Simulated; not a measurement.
All numbers below come from DFT PBE, scalar-relativistic, plane waves, PAW. Settings: cutoff 420 eV, Γ-centred meshes spaced at most about 0.3 Å⁻¹, and about 0.25 Å⁻¹ or finer for metals (2π included), Gaussian smearing. No spin polarisation.

All energies are static (0 K, no zero-point motion).

Task: Order these relaxed structures of Zr2OF2 by energy, lowest first, with the energy over the lowest of them.
1.

```
CELL_PARAMETERS angstrom
6.05303 0.00000 0.00000
0.00000 6.05303 0.00000
0.00000 0.00000 4.23142
ATOMIC_POSITIONS crystal
Zr 0.68431 0.18431 0.00000
Zr 0.31569 0.81569 0.00000
Zr 0.81569 0.68431 0.00000
Zr 0.18431 0.31569 0.00000
O 0.00000 0.00000 0.00000
O 0.50000 0.50000 0.00000
F 0.31405 0.81405 0.50000
F 0.68595 0.18595 0.50000
F 0.18595 0.31405 0.50000
F 0.81405 0.68595 0.50000
```

2.

```
CELL_PARAMETERS angstrom
3.08837 0.00000 0.00000
-1.54418 2.67461 0.00000
0.00000 0.00000 9.27822
ATOMIC_POSITIONS crystal
Zr 0.33333 0.66667 0.16170
Zr 0.66667 0.33333 0.83830
O 0.00000 0.00000 0.00000
F 0.00000 0.00000 0.68798
F 0.00000 0.00000 0.31202
```

3.

```
CELL_PARAMETERS angstrom
3.95058 0.00000 0.00000
0.00000 3.32805 0.00000
-1.16926 0.00000 5.46881
ATOMIC_POSITIONS crystal
Zr 0.78659 0.00000 0.17633
Zr 0.10639 0.50000 0.80117
O 0.25779 0.00000 0.04832
F 0.17048 0.00000 0.54449
F 0.68615 0.50000 0.43874
```

4.

```
CELL_PARAMETERS angstrom
-1.58183 1.58183 6.30157
1.58183 -1.58183 6.30157
1.58183 1.58183 -6.30157
ATOMIC_POSITIONS crystal
Zr 0.38457 0.38457 0.00000
Zr 0.61543 0.61543 0.00000
O 0.00000 0.00000 0.00000
F 0.25000 0.75000 0.50000
F 0.75000 0.25000 0.50000
```

Result: 3 (0 meV/atom), 1 (51 meV/atom), 2 (101 meV/atom), 4 (879 meV/atom). Forms: cell 3 Pm; cell 1 P4/mbm; cell 2 P-3m1; cell 4 I4/mmm. Counting F or O atoms around Zr (for each partner element, those within 1.25 times its shortest distance or 1.15 times the sum of covalent radii, where it is the nearest in units of that sum or under 1.3): cell 3 has Zr 5; cell 1 has Zr 4; cell 2 has Zr 6; cell 4 has Zr 8. All come from invented guesses. The lowest form computed isn't among them: it has space group P3m1 (No. 156), 15.8 Å³/atom and lies 18 meV/atom below the best shown.

Weakly bound directions are ill-defined at this level, which has no dispersion term (P-3m1), and this can change margins and order among such cells. Cells relaxed within their symmetry can be saddle points. Some structure types and database cells were kept out of the candidates from the start, so a known form may be missing.
